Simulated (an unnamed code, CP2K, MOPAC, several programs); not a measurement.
Energy against volume for GaN built on the NiAs prototype, at fixed shape and fractional coordinates, computed by several methods (PBE and r2SCAN, where shown, with plane waves in the unnamed code); the cell shown is that of r2SCAN. With free coordinates or axes held, a curve is too stiff, and on another method's shape its minimum isn't the method's own volume. It is hexagonal, P6_3/mmc (No. 194); a = 2.967 Å, c = 5.033 Å in the conventional setting, 9.59 Å³ an atom. Ga has 6 N at 2.13 Å and 2 Ga at 2.52 Å; N has 6 Ga at 2.13 Å. (Calculated; spin-unpolarised; the phase may be known or hypothetical.) Energies count from each curve's lowest point; fits are third-order Birch-Murnaghan.

```yaml
crystal:
  lattice:
    - [2.96720, 0.00000, 0.00000]
    - [-1.48360, 2.56967, 0.00000]
    - [0.00000, 0.00000, 5.03293]
  atoms:
    - { symbol: Ga, position: [0.00000, 0.00000, 0.00000] }
    - { symbol: Ga, position: [0.00000, 0.00000, 0.50000] }
    - { symbol: N, position: [0.33333, 0.66667, 0.25000] }
    - { symbol: N, position: [0.66667, 0.33333, 0.75000] }
```

light PBE (260 eV, its own mesh), on the shape of the cell shown:

| V (Å³/atom) | E (meV/atom) |
| --- | --- |
| 8.826 | 86.75 |
| 9.210 | 53.81 |
| 9.594 | 0.00 |
| 9.977 | 10.58 |
| 10.361 | 34.07 |
| 10.745 | 58.98 |

The points scatter about a smooth fit, as a low cutoff and a light mesh can make them, so no fit is quoted.

r2SCAN, on the shape of its own relaxed cell:
```
V (Å³/atom)  E (meV/atom)
      9.018         28.00
      9.306          6.58
      9.594          0.00
      9.882          5.97
     10.169         22.56
```
V₀ = 9.59 Å³ an atom and B₀ = 232 GPa.

PM7 (MOPAC), on the shape of the cell shown, as a cluster of 128 atoms at the zone centre:
```
V (Å³/atom)  E (meV/atom)
      8.442        485.79
      9.018        179.87
      9.594         28.84
     10.169          0.00
     10.745         57.82
```
This method gives a far smaller gap than DFT in a full basis, or none.
The points scatter about a smooth fit, so no fit is quoted.

PBE/SZV (CP2K), on the shape of the cell shown:
```csv
V (Å³/atom),E (meV/atom)
8.442,378.07
9.018,182.63
9.594,68.91
10.169,11.84
10.745,0.00
```
The lowest point is an end point, so the minimum isn't bracketed.

PBE/DZVP (CP2K), on the shape of the cell shown:
```
V (Å³/atom)  E (meV/atom)
      8.442        230.91
      9.018         87.38
      9.594         18.11
     10.169          0.00
     10.745         23.82
```
The points scatter about a smooth fit, so no fit is quoted.

The runs are scalar-relativistic, without spin-orbit coupling.

Wall time of the runs, where recorded: PBE single point in the unnamed code (6 runs, 4 atoms), 0.62 to 0.85 s each on 2 threads; r2SCAN single point in the unnamed code (5 runs, 4 atoms), 4 to 4.2 s each on 2 threads. They ran on Arm Neoverse N1. The times give a sense of scale, and aren't a controlled comparison. The hosts were shared, and the unnamed code was a development build.
